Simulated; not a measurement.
A relaxation of cell and atoms of Al3BSb4, ordered on the zincblende lattice (R3m) with 8 atoms a cell with a PAW code, at the level PBE. It starts from a guessed cell.

input.yaml:
```yaml
crystal:
  lattice:
    - [2.0229315165, 1.1679400556, 13.2137333333]
    - [-2.0229315165, 1.1679400556, 13.2137333333]
    - [0.0, -2.3358801112, 13.2137333333]
  atoms:
    - { symbol: B, position: [1.0, 0.0, 0.0] }
    - { symbol: Al, position: [0.25, 0.25, 0.25] }
    - { symbol: Al, position: [0.5, 0.5, 0.5] }
    - { symbol: Al, position: [0.75, 0.75, 0.75] }
    - { symbol: Sb, position: [0.3125, 0.3125, 0.3125] }
    - { symbol: Sb, position: [0.5625, 0.5625, 0.5625] }
    - { symbol: Sb, position: [0.8125, 0.8125, 0.8125] }
    - { symbol: Sb, position: [0.0625, 0.0625, 0.0625] }
kpoints:
  mp_grid: { grid: [6, 6, 6] }
hamiltonian:
  xc: pbe
scf:
  occupations: { method: fermi_dirac, width: 0.02 }
relax:
  f_tol: 0.005
  cell: {}
```

Run as `dft run input.yaml --threads 4 --pin off --max-ram 6451MiB --backend cpu --events-out ev --progress --plain --runs-dir out`. It took 44 s on 4 threads of Intel(R) Xeon(R) Platinum 8488C (Sapphire Rapids), on a shared host, load about 0.5 per core; peak host memory 0.71 GiB.

Main lines of the log:
```
Pseudopotential: B, paw, valence charge 3, recommended cutoff 420 eV (normal)
Pseudopotential: Al, paw, valence charge 3, recommended cutoff 420 eV (normal)
Pseudopotential: Sb, paw, valence charge 15, recommended cutoff 420 eV (normal)
Functional definition: PBE
Crystal: 8 atoms, lattice volume = 187.318 Å³
Basis set: ecut = 420 eV, 3687 PW (Γ), FFT grids on a1−a3, a2−a3, a3
Bands: 44, of which v1, the nominal top of the filled ones, is band 36 counted from 1 (35 counted from 0)
Symmetry: 6 space group operations
Space group: R3m (ITA 160)
k-points: 32 of 216 (time reversal used)
relax step 1: F+E_penalty+E_count = -27703.80412752 eV  max|allowed force component| = 2.844e0 eV/Å  Δτ_max = 0.0000 Å  P = +12.969 GPa  Ω = 187.318 Å³
relax step 2: F+E_penalty+E_count = -27705.29166137 eV  max|allowed force component| = 6.610e-1 eV/Å  Δτ_max = 0.1947 Å  P = +4.078 GPa  Ω = 204.820 Å³
relax step 3: F+E_penalty+E_count = -27705.50815143 eV  max|allowed force component| = 4.702e-1 eV/Å  Δτ_max = 0.0863 Å  P = +0.423 GPa  Ω = 216.214 Å³
relax step 4: F+E_penalty+E_count = -27705.53849545 eV  max|allowed force component| = 7.273e-2 eV/Å  Δτ_max = 0.0441 Å  P = +0.124 GPa  Ω = 217.567 Å³
relax step 5: F+E_penalty+E_count = -27705.54040862 eV  max|allowed force component| = 4.010e-2 eV/Å  Δτ_max = 0.0111 Å  P = -0.015 GPa  Ω = 217.991 Å³
relax step 6: F+E_penalty+E_count = -27705.54061990 eV  max|allowed force component| = 1.672e-3 eV/Å  Δτ_max = 0.0040 Å  P = +0.003 GPa  Ω = 217.925 Å³
relax step 7: F+E_penalty+E_count = -27705.55346202 eV  max|allowed force component| = 1.090e-3 eV/Å  Δτ_max = 0.0000 Å  P = +0.059 GPa  Ω = 217.925 Å³  (SCF on a basis re-selected at this cell)
relax step 8: F+E_penalty+E_count = -27705.55344540 eV  max|allowed force component| = 1.855e-3 eV/Å  Δτ_max = 0.0005 Å  P = -0.000 GPa  Ω = 218.161 Å³
relax step 9: F+E_penalty+E_count = -27705.55349451 eV  max|allowed force component| = 1.849e-3 eV/Å  Δτ_max = 0.0000 Å  P = -0.000 GPa  Ω = 218.161 Å³  (SCF on a basis re-selected at this cell)
SCF converged after 7 iterations
Free energy (F): -27705.553495 eV
Internal energy: -27705.552613 eV  (E = F + TS)
E sigma→0 (E₀):  -27705.553054 eV
Entropy (-TS):   -0.000881 eV (-0.110 meV/atom)
Fermi energy:    6.673756 eV
--- Forces (eV/Å), atoms counted from 1 ---
  atom   1  B       0.00000      0.00000    -0.00102
  atom   2  Al      0.00000      0.00000      0.00051
  atom   3  Al      0.00000      0.00000    -0.00067
  atom   4  Al      0.00000      0.00000    -0.00086
  atom   5  Sb      0.00000      0.00000    -0.00116
  atom   6  Sb      0.00000      0.00000      0.00066
  atom   7  Sb      0.00000      0.00000      0.00068
  atom   8  Sb      0.00000      0.00000      0.00185
--- Stress (GPa, compression-positive) ---
        0.002301       0.000000       0.000000
        0.000000       0.002301       0.000000
        0.000000       0.000000      -0.005179
  P = ⅓ Tr σ = -0.0002 GPa (-0.002 kbar)
--- Relaxed structure (7 steps of the walk, 7 accepted, 2 SCFs on fresh bases) ---
  F+E_penalty+E_count = -27705.55349451 eV   max|allowed force component| = 1.849e-3 eV/Å
  cell:  # Å, volume = 218.1613 Å³
    - [2.121071, 1.224601, 13.998340]
    - [-2.121071, 1.224601, 13.998340]
    - [0.000000, -2.449202, 13.998340]
  atoms:
    - { symbol: B, position: [1.001099, 0.001099, 0.001099] }
    - { symbol: Al, position: [0.254178, 0.254178, 0.254178] }
    - { symbol: Al, position: [0.500197, 0.500197, 0.500197] }
    - { symbol: Al, position: [0.746212, 0.746212, 0.746212] }
    - { symbol: Sb, position: [0.318412, 0.318412, 0.318412] }
    - { symbol: Sb, position: [0.563989, 0.563989, 0.563989] }
    - { symbol: Sb, position: [0.810006, 0.810006, 0.810006] }
    - { symbol: Sb, position: [0.055907, 0.055907, 0.055907] }
```

The walk took 7 steps, besides SCFs solved again on a fresh basis, and changed the volume by +16.5 %. The last SCF, on a fresh basis, lies 219 meV an atom below the first. At the end: it is trigonal, R3m (No. 160); conventional cell a = 4.242 Å, c = 41.995 Å, 27.27 Å³ an atom. B has 4 Sb at 2.30–2.54 Å; Al has 4 Sb at 2.64–2.70 Å; Al has 4 Sb at 2.64–2.68 Å; Sb has 3 B at 2.54 Å and 1 Al at 2.70 Å; Sb has 4 Al at 2.64–2.68 Å; Sb has 1 B at 2.30 Å and 3 Al at 2.64 Å.

These are computed values for a spin-unpolarised cell that may be hypothetical; none is a measurement.
